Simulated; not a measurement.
Input

```yaml
crystal:
  lattice:
    - [5.9268288266, 0.0, 0.0]
    - [-2.9634144133, 5.1327843277, 0.0]
    - [0.0, 0.0, 9.1089615243]
  atoms:
    - { symbol: Hg, position: [0.3333333333, 0.6666666667, 0.25] }
    - { symbol: Hg, position: [0.6666666667, 0.3333333333, 0.75] }
hamiltonian:
  xc: blyp
  pseudopotentials:
    kind: paw
    paw:
      Hg: "pseudopotentials/Hg.paw"
basis:
  ecutwfc: 420
  fft_grid_basis: typed
kpoints:
  mp_grid: { grid: [7, 7, 4], shift: [0, 0, 0] }
magnetization:
  spin_polarized: false
scf:
  occupations: { method: fermi_dirac, width: 0.1 }
  lower_state_search: "off"
output:
  stress: true
```

Output

```
Engine: dft, aarch64-unknown-linux-gnu
Pseudopotentials: kind: paw
Pseudopotential: Hg, paw, valence charge 20, recommended cutoff 420 eV (normal) 
Functional definition: BLYP
  parameter beta = 0.0042
  parameter a = 0.04918
  parameter b = 0.132
  parameter c = 0.2533
  parameter d = 0.349
  exchange = b88_x(beta = beta)
  correlation = lyp_c(a = a, b = b, c = c, d = d)
Crystal: 2 atoms, lattice volume = 277.105 Å³
Basis set: ecut = 420 eV, 5359 PW (Γ), exchange–correlation on 80×80×128 points (8 copies of the dense FFT grid, shifted against one another)
Bands: 24, of which v1, the nominal top of the filled ones, is band 20 counted from 1 (19 counted from 0)
Symmetry: 24 space group operations
Space group: P63/mmc (ITA 194), of the structure as read, at distance tolerance 6.5e-5 Å
k-points: 24 of 196
Non-local potential: Hg, projectors of the file, l = 0: 3, l = 1: 2, l = 2: 2, l = 3: 1
PAW form: soft (Blöchl's): semilocal exchange-correlation on the pseudo side does not see the compensation charge
PAW frozen core: Hg, regenerated for the run's functional, and the local potential with it (the file was generated under x = pbe(κ = 0.804, μ = 0.2195149727645171), c = pbe(β = 0.06672455060314922))
PAW one-centre angular grid: Hg, 590 points (default); XC on 64 Gauss nodes
Initial density: superposition of atomic densities (neutral atoms: chi_scale 0, normalization atom), corrected by the library's trained network
Initial wavefunctions: pseudopotential atomic-orbital guess
Functional: x = b88, c = lyp
SCF iter   1: F=—  HF=-27682.346960 eV  |F-HF|=—  |Δ(HF+E_count)|=         —  Δρ=2.30e-3  dr2=2.08e-2  ethr=1.77e-3  ⟨swp⟩=5.0  Hψ=2394  notcnv=0
SCF iter   2: F=—  HF=-27682.340177 eV  |F-HF|=—  |Δ(HF+E_count)|=   6.78e-3  Δρ=5.24e-4  dr2=8.91e-4  ethr=5.20e-5  ⟨swp⟩=2.0  Hψ=1058  notcnv=0
SCF iter   3: F=—  HF=-27682.339784 eV  |F-HF|=—  |Δ(HF+E_count)|=   3.93e-4  Δρ=2.25e-4  dr2=1.47e-4  ethr=2.23e-6  ⟨swp⟩=3.0  Hψ=1008  notcnv=0
SCF iter   4: F=—  HF=-27682.339715 eV  |F-HF|=—  |Δ(HF+E_count)|=   6.93e-5  Δρ=4.14e-5  dr2=4.93e-6  ethr=3.66e-7  ⟨swp⟩=2.0  Hψ=864  notcnv=0
SCF iter   5: F=—  HF=-27682.339835 eV  |F-HF|=—  |Δ(HF+E_count)|=   1.21e-4  Δρ=1.04e-5  dr2=3.13e-7  ethr=1.23e-8  ⟨swp⟩=2.0  Hψ=816  notcnv=0
SCF iter   6: F=-27682.339835 eV  HF=-27682.339835 eV  |F-HF|=7.08e-9  |Δ(HF+E_count)|=   6.48e-8  Δρ=1.33e-6  dr2=5.60e-9  ethr=2.50e-10  ⟨swp⟩=4.0  Hψ=1920  notcnv=0
SCF 1 converged in 6 iterations: F = -27682.339835 eV  dr2 = 5.60e-9
SCF converged after 6 iterations
Free energy (F): -27682.339835 eV
Harris-Foulkes:  -27682.339835 eV  (|F-HF|=7.08e-9)
Internal energy: -27682.339835 eV  (E = F + TS)
E sigma→0 (E₀):  -27682.339835 eV
Fermi energy:    -0.977702 eV
--- Per-component energies (eV) ---
  E_band       = -1359.232680
  E_kinetic    = 1210.058793
  E_local      = -9554.231402  (includes V_loc(G=0)·N_el)
  E_nonlocal   = 139.679269
  E_hartree    = 4122.615370
  E_xc         = -434.385715
  E_vxc        = -514.267706  (∫ρ·V_xc dr)
  E_paw        = -19953.142527  (= ΣΔE_a)
  E_vpaw       = -885.699189  (= ΣTr[D̂ρ^β])
  E_aug_tail   = 0.001785  (compensation charges beyond the density's cutoff)
  E_ewald      = -3213.235827
  E_core_change = 0.300419  (= ΣΔE_core)
  E_smearing   = -0.000000  (= −TS)
  E_closure    = 0.000000  (closes the sum)
  Σ components = -27682.339835   (vs F -27682.339835, Δ=0.00e0)
--- Stress (GPa, compression-positive) ---
        0.046295       0.000000       0.000000
        0.000000       0.046295       0.000000
        0.000000       0.000000       0.047526
  P = ⅓ Tr σ = 0.0467 GPa (0.467 kbar)
```

The BLYP equation of state behind this (2 atoms in its input) needed 2.3 s (wall time) on 2 threads (processor not recorded). The program was a development build.
